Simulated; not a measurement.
Theory: DFT PBE, scalar-relativistic, plane waves, PAW. Settings: cutoff 420 eV, Γ-centred meshes spaced at most about 0.3 Å⁻¹, and about 0.25 Å⁻¹ or finer for metals (2π included), Gaussian smearing. No spin polarisation.

These are static total energies at zero pressure.

Task: Which of these relaxed structures of Zn2Sn5N is the lowest in energy?
A.

```cif
data_structure
_symmetry_space_group_name_H-M 'P4/mmm'
_symmetry_Int_Tables_number 123
_cell_length_a 3.8805
_cell_length_b 3.8805
_cell_length_c 12.4492
_cell_angle_alpha 90.000
_cell_angle_beta 90.000
_cell_angle_gamma 90.000
_cell_volume 187.46
loop_
_atom_site_label
_atom_site_type_symbol
_atom_site_symmetry_multiplicity
_atom_site_Wyckoff_symbol
_atom_site_fract_x
_atom_site_fract_y
_atom_site_fract_z
_atom_site_occupancy
Zn1 Zn 2 f 0.00000 0.50000 0.00000 1
Sn1 Sn 2 g 0.00000 0.00000 0.34868 1
Sn2 Sn 2 h 0.50000 0.50000 0.78185 1
Sn3 Sn 1 d 0.50000 0.50000 0.50000 1
N1 N 1 a 0.00000 0.00000 0.00000 1
```

B.

```cif
data_structure
_symmetry_space_group_name_H-M 'I4/mmm'
_symmetry_Int_Tables_number 139
_cell_length_a 5.7186
_cell_length_b 5.7186
_cell_length_c 11.7052
_cell_angle_alpha 90.000
_cell_angle_beta 90.000
_cell_angle_gamma 90.000
_cell_volume 382.79
loop_
_atom_site_label
_atom_site_type_symbol
_atom_site_symmetry_multiplicity
_atom_site_Wyckoff_symbol
_atom_site_fract_x
_atom_site_fract_y
_atom_site_fract_z
_atom_site_occupancy
Zn1 Zn 4 c 0.00000 0.50000 0.00000 1
Sn1 Sn 4 e 0.00000 0.00000 0.17278 1
Sn2 Sn 4 d 0.00000 0.50000 0.25000 1
Sn3 Sn 2 b 0.50000 0.50000 0.00000 1
N1 N 2 a 0.00000 0.00000 0.00000 1
```

C.

```cif
data_structure
_symmetry_space_group_name_H-M 'P-3m1'
_symmetry_Int_Tables_number 164
_cell_length_a 3.3247
_cell_length_b 3.3247
_cell_length_c 18.2031
_cell_angle_alpha 90.000
_cell_angle_beta 90.000
_cell_angle_gamma 120.000
_cell_volume 174.25
loop_
_atom_site_label
_atom_site_type_symbol
_atom_site_symmetry_multiplicity
_atom_site_Wyckoff_symbol
_atom_site_fract_x
_atom_site_fract_y
_atom_site_fract_z
_atom_site_occupancy
Zn1 Zn 2 d 0.33333 0.66667 0.05518 1
Sn1 Sn 2 d 0.66667 0.33333 0.65690 1
Sn2 Sn 1 b 0.00000 0.00000 0.50000 1
Sn3 Sn 2 d 0.66667 0.33333 0.18783 1
N1 N 1 a 0.00000 0.00000 0.00000 1
```

Result: C. The next of these, A, lies 81 meV/atom higher. Forms: C P-3m1; A P4/mmm; B I4/mmm. Counting Sn or Zn atoms around N (for each partner element, those within 1.25 times its shortest distance or 1.15 times the sum of covalent radii, where it is the nearest in units of that sum or under 1.3): C has N 6; A has N 4; B has N 2. All come from invented guesses. The lowest form computed isn't among them: it has space group P-4m2 (No. 115), 23.3 Å³/atom and lies 37 meV/atom below the best shown. Even the lowest of the cells shown lies +0.17 eV/atom against the elements.

Cells relaxed within their symmetry can be saddle points. Some structure types and database cells were kept out of the candidates from the start, so a known form may be missing.
